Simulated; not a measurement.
Two states of CsEuCl₃

```
Cs Eu Cl
1.0
     5.45210    0.13543    0.03965
     0.13543    5.66535   -0.07265
     0.03987   -0.07306    5.93969
Cs Eu Cl
1 1 3
Direct
  0.01272 0.97237 0.97863
  0.47077 0.51972 0.52583
  0.48617 0.52288 0.00298
  0.03329 0.46205 0.49425
  0.49661 0.02338 0.52093
```

Single point with PBE. Cutoff 420 eV, PAW datasets, 4×3×3 (shifted by 0, 0.5, 0 steps) k mesh, fermi-dirac filling (width 0.1 eV).

State A: Eu2 up (collinear spin). State B: no moments (no spin polarisation).

**Question.** Which state is lower, and how do they differ?

**Answer.** State A is lower by 1510.3 meV an atom at zero smearing; in free energy at this smearing B lies +1416.6 meV an atom from A.

| state | free energy (meV/atom) | largest moment in a small sphere (μB) | net moment (μB/cell) | gap on mesh (eV) | pressure (GPa) | largest force (eV/Å) |
| --- | --- | --- | --- | --- | --- | --- |
| A | 0.0 | 6.67 | 7.00 | 0.87 | 1.5 | 2.77 |
| B | 1416.6 | 0.00 | 0.00 | metal | 0.7 | 2.44 |

Origin: a strained cell with displaced atoms, so it need not be a known compound. Caveats: an odd or shifted mesh can miss the band edges, so this level's true gap may be smaller; atoms or cell far from equilibrium; f shells without a U or exact exchange are poorly placed; open f shell without moments; odd electron count without spin polarisation, so a magnetic state may lie lower; the k mesh is coarse if the cell is a metal.

Run times: of two timed runs behind this (inputs of 5 atoms), the shorter took 10 s of wall time and the longer 15 s, on one thread (processor not recorded). The program was a development build.
